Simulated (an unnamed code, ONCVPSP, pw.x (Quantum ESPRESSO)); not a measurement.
# From atom to crystal: ONCV potential for Pa (Z = 91)

```json
{"Element": "Pa (Z = 91)", "Generator": "ONCVPSP 4.0.1.1 (patched build)", "Type": "optimised norm-conserving Vanderbilt (ONCV)", "Functional": "PBE", "Relativity": "scalar-relativistic", "Frozen core": "[Xe] 4f14 5d10", "Valence charge": "13", "Reference configuration": "5f2 6s2 6p6 6d1 7s1 7p1", "Partial waves": "6s+7s: rc 2.00 bohr, ncon 3, nbas 7, qcut 5.1 1/bohr, 2 projectors; 6p+7p: rc 3.25 bohr, ncon 4, nbas 7, qcut 4.7 1/bohr, 3 projectors, debl 2.6 Ha; 6d: rc 3.65 bohr, ncon 4, nbas 8, qcut 3.5 1/bohr, 2 projectors, debl 1.8 Ha; 5f: rc 2.00 bohr, ncon 3, nbas 8, qcut 7.7 1/bohr, 1 projector", "Local potential": "polynomial inside 2.00 bohr (lpopt 2, dvloc0 3 Ha)", "Core correction": "Teter function, fcfact 3.5, rcfact 1.32"}
```

Atomic tests: cutoffs needed: 25 Ha and 27 Ha (the cutoffs (Ha) at which the residual kinetic energy of the hardest occupied pseudo-wave falls to 1 and 0.1 mHa per electron); ghost test: no bound ghost flagged; GHOST(+) flags only above 600 eV; configuration tests: 1 of 4 tests not solved or not reliable.

Crystal test: bcc Pa in pw.x 7.5, no spin, 13³ k-points, Fermi–Dirac smearing 0.01 Ry, cutoffs 65/260 Ry. The reference is all-electron LAPW (unnamed code) with the same functional, mesh and smearing; V0 and B0 come from Birch–Murnaghan fits to the pressures at five volumes. Errors are pseudo minus all-electron; Δ is the rms difference of the E(V) curves that follow from these fits, minima aligned, over ±6 % about the mean V0. Mesh and smearing are coarse, so the numbers serve the comparison and aren't converged zero-temperature values; the lattice is a test structure that the element need not adopt.

```
V (Å³/atom)  P all-electron (GPa)  P pseudo (GPa)
     23.947                  4.08            5.87
     24.577                  1.51            3.09
     25.207                 -0.78            0.60
     25.837                 -2.81           -1.58
     26.467                 -4.60           -3.52
```

All-electron: a0 = 3.683 Å (V0 = 24.98 Å³/atom), B0 = 88.9 GPa.

Pseudopotential: mean pressure error (GPa): +1.41; a0 (Å): 3.702; a0 error (%): +0.52; B0 error (%): +1.9; Δ (meV/atom): 7.8. The largest radius (3.65 bohr) exceeds half the bond length (3.02 bohr), so the spheres overlap, which is one possible source of error among others. This is a poor potential for the solid. Atomic configuration tests: 1 of 4 tests not solved or not reliable.

Task: At the middle volume, how do free energy and pressure move when the wave cutoff is lowered (ecutrho kept at four times it)?

Result:

```csv
cutoff (Ry),shift of F (meV/atom),shift of P (GPa)
29,+2987.7,-4.06
39,+675.2,-23.62
52,+11.8,-1.08
```

The run at the middle volume (84 k-points, 10 iterations) took about 21 s on one core of a shared host (AMD EPYC 7R43 64-Core Processor, 256 threads, 1004 GiB, load 47).
